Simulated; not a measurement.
# Thermal properties of NdTe2 from its phonons

These are results of an electronic-structure code, DFT PBE, scalar-relativistic, plane waves, PAW, and for the lanthanide a 4f-in-core norm-conserving potential, not measurements. Cutoff 660 eV, 10×10×6 k-points (Γ-centred), Gaussian smearing of 0.10 eV. No spin polarisation. Phonons by linear response, acoustic sum rule imposed.

Equilibrium structure at this level:
Space group P4/mmm (No. 123). a = 4.068 Å, b = 4.068 Å, c = 6.507 Å, α = 90.00°, β = 90.00°, γ = 90.00°
| atom | site | symmetry | x | y | z |
| --- | --- | --- | --- | --- | --- |
| Nd | 1a | 4/mmm | 0.0000 | 0.0000 | 0.0000 |
| Te | 2h | 4mm | 0.5000 | 0.5000 | 0.2510 |

It was reached by relaxing an invented guess, and it needn't be the stable form of this composition. In a metal, frequencies and elastic constants depend on the k mesh and the smearing, soft modes and shear constants most. Spin–orbit coupling is left out, which matters for heavy elements. The q mesh is coarse, so values between its points are rough.

Force constants from linear response on a 2×2×1 q mesh, interpolated to a fine mesh.

(1) Give the zero-point energy per atom.

(2) How large are the vibrational entropy and heat capacity at 300 K?

(3) Tabulate them against temperature.

## Answers

(1) 16.1 meV.

(2) S = 5.93 k_B and C_V = 2.95 k_B per atom, 98 % of the Dulong–Petit value.

(3)
```
T (K)  F_vib (meV/atom)  S (k_B/atom)  C_V (k_B/atom)
  100               5.2          2.82            2.61
  200             -28.1          4.74            2.89
  300             -74.4          5.93            2.95
  400            -129.4          6.78            2.97
  500            -190.8          7.44            2.98
  600            -257.3          7.99            2.99
  700            -328.2          8.45            2.99
  800            -402.8          8.85            2.99
  900            -480.6          9.20            2.99
 1000            -561.3          9.52            3.00
```

The lanthanide is trivalent by construction, without f bands, f moments or other valences.

Timing: the PBE phonon run behind this took 5 min of wall time on 3 threads of Arm Neoverse V2, with a peak memory of 2.1 GiB. Command: `dft run input.yaml --threads 3 --pin off --max-ram 8448MiB --backend cpu --events-out ev --progress --plain --runs-dir out`. The host was shared with other jobs. The program was a development build.
